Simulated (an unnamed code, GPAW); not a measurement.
Li3P: GLLB-SC, run from Python

These are simulated results from GPAW 26.7.0, not measurements. The cell was built from a prototype and was relaxed with r2SCAN in plane waves (unnamed code). Not every such cell is a known phase. All runs are without spin polarisation.

The symmetry is Fm-3m (No. 225, cubic); conventional cell a = 5.931 Å, 13.04 Å³ an atom. Li has 4 Li at 2.57 Å and 4 P at 2.57 Å; Li has 8 Li at 2.57 Å and 6 P at 2.97 Å; P has 14 Li at 2.57–2.97 Å.

GLLB-SC is a model potential. Its fundamental gap is the Kohn-Sham gap plus a derivative discontinuity, which the script evaluates at the band edges among the listed k points. Its total energy isn't variational and serves nothing here.

run.py reads:

```python
import json
from ase import Atoms
from gpaw import GPAW, PW, FermiDirac

atoms = Atoms(['Li', 'Li', 'Li', 'P'],
              cell=[[0.0, 2.96558174, 2.96558174], [2.96558174, 0.0, 2.96558174], [2.96558174, 2.96558174, 0.0]],
              scaled_positions=[[0.25, 0.25, 0.25], [0.75, 0.75, 0.75], [0.5, 0.5, 0.5], [0.0, 0.0, 0.0]],
              pbc=True)
calc = GPAW(mode=PW(400), xc='GLLBSC', kpts={'size': (6, 6, 6), 'gamma': True},
            occupations=FermiDirac(0.02), maxiter=100, legacy_gpaw=True, txt='gpaw.txt')
atoms.calc = calc
res = {'energy': atoms.get_potential_energy(force_consistent=True)}
res['electrons'] = calc.get_number_of_electrons()
res['k'] = calc.get_ibz_k_points().tolist()
res['levels'] = [calc.get_eigenvalues(kpt=i).tolist() for i in range(len(res['k']))]
points = [[0.0, 0.0, 0.0], [0.5, 0.0, 0.5], [0.625, 0.25, 0.625], [0.375, 0.375, 0.75], [0.5, 0.5, 0.5], [0.5, 0.25, 0.75], [-0.065104, 0.0, 0.065104], [0.0, 0.5, 0.5]]
bands = calc.fixed_density(kpts=points, symmetry='off', nbands=round(res['electrons']) // 2 + 6, convergence={'bands': -2}, txt='bands.txt')
res['points'] = [bands.get_eigenvalues(kpt=i).tolist() for i in range(len(points))]
homo, lumo = bands.get_homo_lumo()
potential = calc.hamiltonian.xc.response.calculate_discontinuity_potential(homo, lumo)
res['discontinuity'] = bands.hamiltonian.xc.response.calculate_discontinuity(potential)
json.dump(res, open('results.json', 'w'))
print('free energy (eV):', round(res['energy'], 5))
```

Command: `python run.py`.

The log gpaw.txt, trimmed of paths, versions and times, then the last line on the terminal. An iter line gives the energy in eV and the logarithms of the changes of orbitals (plane waves alone) and density (c: converged):

```
___ ___ ___ _ _ _
 |   |   |_  | | | |

 | | | | | . | | | |

 |__ |  _|___|_____|  26.7.0
 |___|_|

Input parameters:
  kpts: {gamma: True,
         size: (6, 6, 6)}
  maxiter: 100
  mode: {ecut: 400.0,
         name: pw}
  occupations: {fixmagmom: False,
                name: fermi-dirac,
                width: 0.02}
  xc: GLLBSC

System changes: positions, numbers, cell, pbc, initial_charges, initial_magmoms

Initialize ...

species:
  Li:
    name:    Lithium
    Z:       3.0
    valence: 1
    core:    2
    charge:  0.0  # [|e|]
    compensation charges:
      type: gauss
      rc: 0.33  # [Å]
      lmax: 2
    cutoffs:
      filter: 1.91  # [Å]
      core: 2.55  # [Å]
    projectors
    | kind |    occ | energy [eV] | rcut [Å] |

    |------|--------|-------------|----------|

    |   2s |  1.000 |      -4.279 |    1.058 |

    |   2p |  0.000 |      -2.495 |    1.058 |

    |    s |        |      22.932 |    1.058 |

    Using partial waves for Li as LCAO basis

  P:
    name:    Phosphorus
    Z:       15.0
    valence: 5
    core:    10
    charge:  0.0  # [|e|]
    compensation charges:
      type: gauss
      rc: 0.30  # [Å]
      lmax: 2
    cutoffs:
      filter: 1.69  # [Å]
      core: 1.81  # [Å]
    projectors
    | kind |    occ | energy [eV] | rcut [Å] |

    |------|--------|-------------|----------|

    |   3s |  2.000 |     -16.108 |    0.953 |

    |   3p |  3.000 |      -7.835 |    0.953 |

    |    s |        |      11.103 |    0.953 |

    |    p |        |      19.376 |    0.953 |

    |    d |        |       0.000 |    0.953 |

    Using partial waves for P as LCAO basis

Reference energy: -9888.726636  # eV

Spin-paired calculation

Convergence criteria:
 Maximum [total energy] change in last 3 cyles: 0.0005 eV / valence electron
 Maximum integral of absolute [dens]ity change: 0.0001 electrons / valence electron
 Maximum integral of absolute [eigenst]ate change: 4e-08 eV^2 / valence electron
 Maximum number of scf [iter]ations: 100
 (Square brackets indicate name in SCF output, whereas a 'c' in
 the SCF output indicates the quantity has converged.)

Symmetries present (total): 48

  ( 1  0  0)  ( 1  0  0)  ( 1  0  0)  ( 1  0  0)  ( 1  0 -1)  ( 1  0 -1)
  ( 1  0 -1)  ( 1 -1  0)  ( 0  1  0)  ( 0  0  1)  ( 1  0  0)  ( 1 -1  0)
  ( 1 -1  0)  ( 1  0 -1)  ( 0  0  1)  ( 0  1  0)  ( 1 -1  0)  ( 1  0  0)

  ( 1  0 -1)  ( 1  0 -1)  ( 1 -1  0)  ( 1 -1  0)  ( 1 -1  0)  ( 1 -1  0)
  ( 0  1 -1)  ( 0  0 -1)  ( 1  0  0)  ( 1  0 -1)  ( 0 -1  1)  ( 0 -1  0)
  ( 0  0 -1)  ( 0  1 -1)  ( 1  0 -1)  ( 1  0  0)  ( 0 -1  0)  ( 0 -1  1)

  ( 0  1  0)  ( 0  1  0)  ( 0  1  0)  ( 0  1  0)  ( 0  1 -1)  ( 0  1 -1)
  ( 1  0  0)  ( 0  1 -1)  ( 0  0  1)  (-1  1  0)  ( 1  0 -1)  ( 0  1  0)
  ( 0  0  1)  (-1  1  0)  ( 1  0  0)  ( 0  1 -1)  ( 0  0 -1)  (-1  1  0)

  ( 0  1 -1)  ( 0  1 -1)  ( 0  0  1)  ( 0  0  1)  ( 0  0  1)  ( 0  0  1)
  ( 0  0 -1)  (-1  1  0)  ( 1  0  0)  ( 0  1  0)  ( 0 -1  1)  (-1  0  1)
  ( 1  0 -1)  ( 0  1  0)  ( 0  1  0)  ( 1  0  0)  (-1  0  1)  ( 0 -1  1)

  ( 0  0 -1)  ( 0  0 -1)  ( 0  0 -1)  ( 0  0 -1)  ( 0 -1  1)  ( 0 -1  1)
  ( 1  0 -1)  ( 0  1 -1)  ( 0 -1  0)  (-1  0  0)  ( 1 -1  0)  ( 0  0  1)
[... 6 lines left out ...]
  (-1  1  0)  (-1  1  0)  (-1  1  0)  (-1  1  0)  (-1  0  1)  (-1  0  1)
  ( 0  1  0)  ( 0  1 -1)  (-1  0  1)  (-1  0  0)  ( 0  0  1)  ( 0 -1  1)
  ( 0  1 -1)  ( 0  1  0)  (-1  0  0)  (-1  0  1)  ( 0 -1  1)  ( 0  0  1)

  (-1  0  1)  (-1  0  1)  (-1  0  0)  (-1  0  0)  (-1  0  0)  (-1  0  0)
  (-1  1  0)  (-1  0  0)  ( 0  0 -1)  ( 0 -1  0)  (-1  1  0)  (-1  0  1)
  (-1  0  0)  (-1  1  0)  ( 0 -1  0)  ( 0  0 -1)  (-1  0  1)  (-1  1  0)

216 k-points: 6 x 6 x 6 Monkhorst-Pack grid + [1/12,1/12,1/12]
16 k-points in the irreducible part of the Brillouin zone
       k-points in crystal coordinates                weights
   0:     0.00000000    0.00000000    0.00000000          1/216
   1:     0.16666667    0.16666667    0.00000000          6/216
   2:     0.16666667    0.16666667    0.16666667          8/216
   3:     0.33333333    0.16666667    0.16666667         12/216
   4:     0.33333333    0.33333333   -0.33333333         12/216
   5:     0.33333333    0.33333333    0.00000000          6/216
   6:     0.33333333    0.33333333    0.16666667         24/216
   7:     0.33333333    0.33333333    0.33333333          8/216
   8:     0.50000000    0.33333333   -0.33333333         24/216
   9:     0.50000000    0.33333333   -0.16666667         12/216
          ...
  15:     0.50000000    0.50000000    0.50000000          4/216

Wave functions: Plane wave expansion
  Cutoff energy: 400.000 eV
  Number of coefficients (min, max): 935, 960
  Pulay-stress correction: 0.000000 eV/Ang^3 (de/decut=0.000000)
  Using FFTW library
  ScaLapack parameters: grid=1x1, blocksize=None
  Wavefunction extrapolation:
    Improved wavefunction reuse through dual PAW basis

Occupation numbers: Fermi-Dirac:
  width: 0.0200  # eV

Eigensolver
   Davidson(niter=2)

Densities:
  Coarse grid: 20*20*20 grid
  Fine grid: 40*40*40 grid
  Total Charge: 0.000000

Density mixing:
  Method: separate
  Backend: msr1
  Linear mixing parameter: 0.05
  old densities: 10
  Width of damping distribution: 1.1
  Damping of long wavelength oscillations: 20

Hamiltonian:
  XC and Coulomb potentials evaluated on a 40*40*40 grid
  Using the GLLBSC Exchange-Correlation functional
  External potential:
    NoExternalPotential

XC parameters: GLLBSC functional being used consists of
  -----------------------------------------------------------------------
  | Weight | Module     | Description                                   |

  -----------------------------------------------------------------------
  |  1.000 | SCREENING  | GGA_X_PBE_SOL with 2 nearest neighbor stencil |

  |  1.000 | RESPONSE   | eps=0.0500 eV                                 |

  |  1.000 | XC         | GGA_C_PBE_SOL with 2 nearest neighbor stencil |

  -----------------------------------------------------------------------

Total number of cores used: 1

Number of atoms: 4
Number of atomic orbitals: 16
Number of bands in calculation: 9
Number of valence electrons: 8
Bands to converge: occupied

... initialized

Initializing position-dependent things.

Density initialized from atomic densities
Creating initial wave functions:
  9 bands from LCAO basis set
Positions:
   0 Li     1.482791    1.482791    1.482791    ( 0.0000,  0.0000,  0.0000)
   1 Li     4.448373    4.448373    4.448373    ( 0.0000,  0.0000,  0.0000)
   2 Li     2.965582    2.965582    2.965582    ( 0.0000,  0.0000,  0.0000)
   3 P      0.000000    0.000000    0.000000    ( 0.0000,  0.0000,  0.0000)

Unit cell:
           periodic     x           y           z      points  spacing
  1. axis:    yes    0.000000    2.965582    2.965582    20     0.1712
  2. axis:    yes    2.965582    0.000000    2.965582    20     0.1712
  3. axis:    yes    2.965582    2.965582    0.000000    20     0.1712

  Lengths:   4.193966   4.193966   4.193966
  Angles:   60.000000  60.000000  60.000000

Effective grid spacing dv^(1/3) = 0.1868

iter:   1   -10.899159
iter:   2   -13.642455   -1.30  -0.82
iter:   3   -13.850527   -1.85  -0.85
iter:   4   -14.301567   -1.96  -1.09
iter:   5   -14.532180   -2.34  -1.06
iter:   6   -14.506631   -3.80  -1.42
iter:   7   -14.291905   -3.28  -1.40
iter:   8   -14.359160   -3.04  -1.73
iter:   9   -14.361077   -4.44  -2.50
iter:  10   -14.343797   -4.82  -2.63
iter:  11   -14.353227   -4.81  -2.49
iter:  12   -14.354059   -5.83  -4.00
iter:  13   -14.354008c  -6.74  -3.92
iter:  14   -14.354147c  -7.85c -4.23c

Converged after 14 iterations.

Energy contributions relative to reference atoms: (reference = -9888.726636)

Kinetic:        +29.662737
Potential:      -25.242894
External:        +0.000000
XC:             -18.662561
Entropy (-ST):   -0.000000
Local:           -0.111429
SIC:             +0.000000
--------------------------
Free energy:    -14.354147
Extrapolated:   -14.354147

GLLBSC response reference energy: 2.46967 eV (from HOMO)

Showing only first 2 kpts
 Kpt  Band  Eigenvalues  Occupancy
  0     2      2.46971    2.00000
  0     3      2.46971    2.00000
  0     4      6.34759    0.00000
  0     5      6.79361    0.00000

  1     2      1.77542    2.00000
  1     3      1.77542    2.00000
  1     4      6.82007    0.00000
  1     5      6.86570    0.00000

Fermi level: 3.22201

Gap: 1.991 eV
Transition (v -> c):
  (s=0, k=0, n=3, [0.00, 0.00, 0.00]) -> (s=0, k=12, n=4, [0.50, 0.50, 0.00])
Direct/indirect transitions are different
Direct gap: 3.878 eV
Transition at: (s=0, k=0, n=3, [0.00, 0.00, 0.00])

free energy (eV): -14.35415
```

The gap in the log is over the mesh alone; results.json adds the listed points. GLLB-SC gives a gap of 3.00 eV (1.991 eV Kohn-Sham over the listed points plus 1.009 eV discontinuity). On the same cell, plane-wave PBE (unnamed code, 8×8×8 k points and the special points) gives a gap of 1.51 eV and r2SCAN a gap of 1.93 eV; on shared hosts these took about 1.6 and 4.2 core-seconds on the 4-atom cell. Semilocal gaps usually lie below measured ones.
